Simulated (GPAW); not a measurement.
# TiAs (P4/mmm) in GPAW: convergence with plane-wave cutoff (eV)

Aim: find how far plane-wave cutoff (eV) must go before the results for TiAs settle, at PBE. This setting moves, with any that are tied to it; all else stays.

All numbers are computed with GPAW 26.7.0; they aren't measurements. Logs are shortened: lines on timing, memory, paths and dates and some standing lists are left out, and cuts for length are marked. The log counts tension as positive stress, the text compression.

## 1. The structure

The structure is tetragonal, space group P4/mmm (No. 123). Conventional cell: a = 3.586 Å, b = 3.586 Å, c = 2.809 Å, α = 90.00°, β = 90.00°, γ = 90.00°. Around Ti (site symmetry 4/mmm) lie 4 As at 2.54 Å and 2 Ti at 2.81 Å. Around As (site symmetry 4/mmm) lie 4 Ti at 2.54 Å and 2 As at 2.81 Å.

The cell was built by a generator and needn't be a form met in nature.

## 2. With plane-wave cutoff (eV) 200

Input file run.py:

```python
from ase.dft.bandgap import bandgap
from ase.io import read, write
from ase.units import GPa
from gpaw import GPAW, PW

atoms = read('TiAs.xyz')

calc = GPAW(mode=PW(200),
            xc='PBE',
            kpts={'size': (6, 6, 7), 'gamma': True},
            occupations={'name': 'fermi-dirac', 'width': 0.05},
            nbands=19,
            convergence={'density': 1e-05, 'energy': 1e-05},
            maxiter=100,
            txt='gpaw.txt')
atoms.calc = calc
energy = atoms.get_potential_energy()
forces = atoms.get_forces()
stress = atoms.get_stress()
calc.write('gs.gpw')
write('result.traj', atoms)
print(f'Energy: {energy:.6f} eV')
print('Forces (eV/A):')
print(forces.round(4))
print('Stress (GPa):', (stress / GPa).round(3))
print('Fermi level:', round(calc.get_fermi_level(), 4), 'eV')
print(f'Gap: {bandgap(calc)[0]:.4f} eV, direct: {bandgap(calc, direct=True)[0]:.4f} eV')
```

Input file TiAs.xyz:

```xyz
2
Lattice="3.5863300000 0.0000000000 0.0000000000 0.0000000000 3.5863300000 0.0000000000 0.0000000000 0.0000000000 2.8093200000" Properties=species:S:1:pos:R:3 pbc="T T T"
Ti     0.0000000000      0.0000000000      0.0000000000
As     1.7931650000      1.7931650000      0.0000000000
```

Potentials or basis: GPAW PAW data sets (gpaw-data 1.2.1), pw.

Run with:

```sh
$ OMP_NUM_THREADS=1 python run.py
```

It took 6 s on 1 thread of Arm Neoverse V1, shared host; peak memory 0.12 GiB.

What came out:

| Item | Value |
| --- | --- |
| Free energy | -10.9369 eV |
| Pressure | -10.2 GPa |
| Band gap on the k mesh | none (metal or under the smearing width) |

## 3. With plane-wave cutoff (eV) 250

Edit run.py of step 2 so:

```diff
@@ -7,3 +7,3 @@
 
-calc = GPAW(mode=PW(200),
+calc = GPAW(mode=PW(250),
             xc='PBE',
```

TiAs.xyz is that of step 2.

Potentials or basis: GPAW PAW data sets (gpaw-data 1.2.1), pw.

Run with:

```sh
$ OMP_NUM_THREADS=1 python run.py
```

Wall time 7.3 s (1 thread of Arm Neoverse V1, shared host); peak memory 0.12 GiB.

Results:

- Free energy: -11.3941 eV
- Pressure: 3.6 GPa
- Band gap on the k mesh: none (metal or under the smearing width)

## 4. With plane-wave cutoff (eV) 300

Edit run.py of step 3 so:

```diff
@@ -7,3 +7,3 @@
 
-calc = GPAW(mode=PW(250),
+calc = GPAW(mode=PW(300),
             xc='PBE',
```

TiAs.xyz is that of step 3.

Run with:

```sh
$ OMP_NUM_THREADS=1 python run.py
```

It took 7.9 s on 1 thread of Arm Neoverse V1, shared host; peak memory 0.13 GiB.

Results:

* Free energy: -11.5093 eV
* Pressure: 2.5 GPa
* Band gap on the k mesh: none (metal or under the smearing width)

## 5. With plane-wave cutoff (eV) 350

Edit run.py of step 4 so:

```diff
@@ -7,3 +7,3 @@
 
-calc = GPAW(mode=PW(300),
+calc = GPAW(mode=PW(350),
             xc='PBE',
```

TiAs.xyz is that of step 4.

Run with:

```sh
$ OMP_NUM_THREADS=1 python run.py
```

It took 8.9 s on 1 thread of Arm Neoverse V1, shared host; peak memory 0.13 GiB.

Results:

* Free energy: -11.6496 eV
* Pressure: 2.6 GPa
* Band gap on the k mesh: none (metal or under the smearing width)

## 6. With plane-wave cutoff (eV) 400

Edit run.py of step 5 so:

```diff
@@ -7,3 +7,3 @@
 
-calc = GPAW(mode=PW(350),
+calc = GPAW(mode=PW(400),
             xc='PBE',
```

TiAs.xyz is that of step 5.

Potentials or basis: GPAW PAW data sets (gpaw-data 1.2.1), pw.

Run with:

```sh
$ OMP_NUM_THREADS=1 python run.py
```

Wall time 12 s (1 thread of Arm Neoverse V1, shared host); peak memory 0.14 GiB.

What came out:

```yaml
Free_energy: -11.7284 eV
Pressure: 3.9 GPa
Band_gap_on_the_k_mesh: none (metal or under the smearing width)
```

## 7. With plane-wave cutoff (eV) 500

Edit run.py of step 6 so:

```diff
@@ -7,3 +7,3 @@
 
-calc = GPAW(mode=PW(400),
+calc = GPAW(mode=PW(500),
             xc='PBE',
```

TiAs.xyz is that of step 6.

Run with:

```sh
$ OMP_NUM_THREADS=1 python run.py
```

It took 12 s on 1 thread of Arm Neoverse V1, shared host; peak memory 0.14 GiB.

Results (log left out):

```yaml
Free_energy: -11.7665 eV
Pressure: 4.7 GPa
Band_gap_on_the_k_mesh: none (metal or under the smearing width)
```

## 8. With plane-wave cutoff (eV) 600

Edit run.py of step 7 so:

```diff
@@ -7,3 +7,3 @@
 
-calc = GPAW(mode=PW(500),
+calc = GPAW(mode=PW(600),
             xc='PBE',
```

TiAs.xyz is that of step 7.

Run with:

```sh
$ OMP_NUM_THREADS=1 python run.py
```

Wall time 18 s (1 thread of Arm Neoverse V1, shared host); peak memory 0.15 GiB.

It converged, with:

```
Free energy            : -11.7878 eV
Pressure               : 4.5 GPa
Band gap on the k mesh : none (metal or under the smearing width)
```

## 9. With plane-wave cutoff (eV) 800

Edit run.py of step 8 so:

```diff
@@ -7,3 +7,3 @@
 
-calc = GPAW(mode=PW(600),
+calc = GPAW(mode=PW(800),
             xc='PBE',
```

TiAs.xyz is that of step 8.

Potentials or basis: GPAW PAW data sets (gpaw-data 1.2.1), pw.

Run with:

```sh
$ OMP_NUM_THREADS=1 python run.py
```

Run time: 25 s. Hardware: 1 thread of Arm Neoverse V1, shared host; peak memory 0.17 GiB.

The run converged. Its results:

- Free energy: -11.8241 eV
- Pressure: 4.8 GPa
- Band gap on the k mesh: none (metal or under the smearing width)

## 10. With plane-wave cutoff (eV) 1000

Edit run.py of step 9 so:

```diff
@@ -7,3 +7,3 @@
 
-calc = GPAW(mode=PW(800),
+calc = GPAW(mode=PW(1000),
             xc='PBE',
```

TiAs.xyz is that of step 9.

Potentials or basis: GPAW PAW data sets (gpaw-data 1.2.1), pw.

Run with:

```sh
$ OMP_NUM_THREADS=1 python run.py
```

gpaw.txt:

```text
__  _  _
 | _ |_)|_||  |
 |__||  | ||/\| - 26.7.0

Input parameters:
  mode=PW(ecut=1000.0),
  convergence={'density': 1e-05, 'energy': 1e-05},
  kpts=MonkhorstPack(size=(6, 6, 7), gamma=True),
  maxiter=100,
  nbands=19,
  occupations=Occupations(name='fermi-dirac', width=0.05),
  xc=XC(name='PBE')

Diagonalizing LCAO Hamiltonian
Converting LCAO to pw mode
   .--------.
  /|        |
 * |        |
 | .--------.
 |/    As  /
 Ti-------*

Atoms  # Å, Bohr magnetons
|   | symbol |        x |        y |        z |    initial magnetic moments |
|---|--------|----------|----------|----------|-----------------------------|
| 0 |     Ti | 0.000000 | 0.000000 | 0.000000 | ( 0.0000,  0.0000,  0.0000) |
| 1 |     As | 1.793165 | 1.793165 | 0.000000 | ( 0.0000,  0.0000,  0.0000) |

Unit cell  # Å
| periodic |        x |        y |        z |  lengths |    angles |
|----------|----------|----------|----------|----------|-----------|
|      yes | 3.586330 | 0.000000 | 0.000000 | 3.586330 | 90.000000 |
|      yes | 0.000000 | 3.586330 | 0.000000 | 3.586330 | 90.000000 |
|      yes | 0.000000 | 0.000000 | 2.809320 | 2.809320 | 90.000000 |

Number of symmetries: 16
Symmetry operations  # r_c * U_cc + t_c -> r_c
|    | kind |            matrix            |
|----|------|------------------------------|
|  0 |  E   |  1, 0, 0,  0, 1, 0,  0, 0, 1 |
|  1 |  σ   |  1, 0, 0,  0, 1, 0,  0, 0,-1 |
|  2 |  σ   |  1, 0, 0,  0,-1, 0,  0, 0, 1 |
|  3 |  C2  |  1, 0, 0,  0,-1, 0,  0, 0,-1 |
|  4 |  σ   |  0, 1, 0,  1, 0, 0,  0, 0, 1 |
|  5 |  C2  |  0, 1, 0,  1, 0, 0,  0, 0,-1 |
|  6 |  C4  |  0, 1, 0, -1, 0, 0,  0, 0, 1 |
|  7 |  S4  |  0, 1, 0, -1, 0, 0,  0, 0,-1 |
|  8 |  C4  |  0,-1, 0,  1, 0, 0,  0, 0, 1 |
|  9 |  S4  |  0,-1, 0,  1, 0, 0,  0, 0,-1 |
| 10 |  σ   |  0,-1, 0, -1, 0, 0,  0, 0, 1 |
| 11 |  C2  |  0,-1, 0, -1, 0, 0,  0, 0,-1 |
| 12 |  σ   | -1, 0, 0,  0, 1, 0,  0, 0, 1 |
| 13 |  C2  | -1, 0, 0,  0, 1, 0,  0, 0,-1 |
| 14 |  C2  | -1, 0, 0,  0,-1, 0,  0, 0, 1 |
| 15 |  i   | -1, 0, 0,  0,-1, 0,  0, 0,-1 |

BZ-sampling:
  Number of BZ points: 252
  Number of IBZ points: 40

[... 97 lines left out ...]
  niter=2

density mixing:
  MSR1-Mixer
  Pratt-step length: 0.05
  Maximum mixing coefficient: 0.75
  Old densities: 10
  SVD Regularization: 0.005
  Good broyden scale: 1.0
  Trust region scale: 1.0
  Backstep threshold: 4.0
  History deletion threshold: 6.0
  Fourier metric: weight=20.0, sigma=0.015

occupation numbers:
  Fermi-Dirac:
    width: 0.0500  # eV

poisson solver:
  ecut: 8000.0  # eV

xc functional:
  name: PBE with 2 nearest neighbor stencil

convergence criteria:
- Maximum integral of absolute [dens]ity change: 1e-05 electrons / valence electron
- Maximum [total energy] change in last 3 cyles: 1e-05 eV / valence electron
- Maximum integral of absolute [eigenst]ate change: 4e-08 eV^2 / valence electron
maximum number of iterations: 100

SCF iterations
|iter     | |      energy | eigst |  dens |
|---------|-|-------------|-------|-------|
|iter:   1| |  -11.893884 | +0.16 |       |
|iter:   2| |  -11.882351 | -2.82 | -1.28 |
|iter:   3| |  -11.823290 | -2.45 | -1.31 |
|iter:   4| |  -11.831814 | -2.74 | -1.83 |
|iter:   5| |  -11.821227 | -3.28 | -1.98 |
|iter:   6| |  -11.821611 | -4.25 | -2.45 |
|iter:   7| |  -11.821621 | -5.82 | -3.24 |
|iter:   8| |  -11.821621c| -6.96 | -3.94 |
|iter:   9| |  -11.821621c| -8.01c| -4.58 |
|iter:  10| |  -11.821621c| -9.11c| -5.43c|

Converged in 10 steps
Energy contributions relative to reference atoms: (reference = -84726.987882)

Energy contributions:
  Kinetic:          21.954432
  Coulomb:         -19.667846
  Zero:             -0.057255
  External:          0.000000
  Xc:              -14.042050
  Entropy:          -0.017803
  Spinorbit:         0.000000
  ----------------------------
  Free energy:     -11.830522
  Extrapolated:    -11.821621

dipole moment: (-11.365227, -11.365227, -18.213551)  # |e|*Ang

Fermi level: 8.722
Eigenvalues  # (at kpt = [0.000, 0.000, 0.000])
| band index |      eig [eV] | occ [0-2] |
|------------|---------------|-----------|
|          0 |       -48.497 |     2.000 |
|          1 |       -24.846 |     2.000 |
|          2 |       -24.846 |     2.000 |
|          3 |       -24.433 |     2.000 |
|          4 |        -4.743 |     2.000 |
|          5 |         6.902 |     2.000 |
[... 9 lines left out ...]
|         15 |        19.225 |     0.000 |
|         16 |        21.466 |     0.000 |
|        ... |               |           |
|         18 |        24.934 |     0.000 |

No gap
No difference between direct/indirect transitions

Forces  # eV/Ang
|        x |        y |       z |
|----------|----------|---------|
|  0.00000 |  0.00000 | 0.00000 |  # Ti   0
| -0.00000 | -0.00000 | 0.00000 |  # As   1

Stress tensor  # eV/Ang^3
|         x |         y |         z |
|-----------|-----------|-----------|
| -0.042705 |  0.000000 |  0.000000 |
|  0.000000 | -0.042705 |  0.000000 |
|  0.000000 |  0.000000 | -0.007389 |

# Writing to gs.gpw (mode='')
```

stdout:

```text
Energy: -11.821621 eV
Forces (eV/A):
[[ 0.  0.  0.]
 [-0. -0.  0.]]
Stress (GPa): [-6.842 -6.842 -1.184  0.     0.     0.   ]
Fermi level: 8.7216 eV
Gap: 0.0000 eV, direct: 0.0000 eV
```

It took 37 s on 1 thread of Arm Neoverse V1, shared host; peak memory 0.2 GiB.

Results:

```
Free energy            : -11.8305 eV
Pressure               : 5.0 GPa
Band gap on the k mesh : none (metal or under the smearing width)
```

## 11. Summary

```tsv
plane-wave cutoff (eV)	energy less the tightest run, at zero smearing (meV/atom)	pressure (GPa)	SCF cycles	CPU time (s)	peak memory (GiB)
200	446.86	-10.16	10	6	0.12
250	218.19	3.59	10	7.3	0.12
300	160.61	2.47	10	7.9	0.13
350	90.45	2.63	10	8.8	0.13
400	51.04	3.87	10	12	0.14
500	31.99	4.75	10	12	0.14
600	21.37	4.52	10	18	0.15
800	3.22	4.79	10	25	0.17
1000	0.00	4.96	10	37	0.2
```

Not settled before the last step: the energy (to 1 meV/atom), the pressure (to 0.1 GPa). The tightest run that finished is the yardstick and may itself not be fully converged.
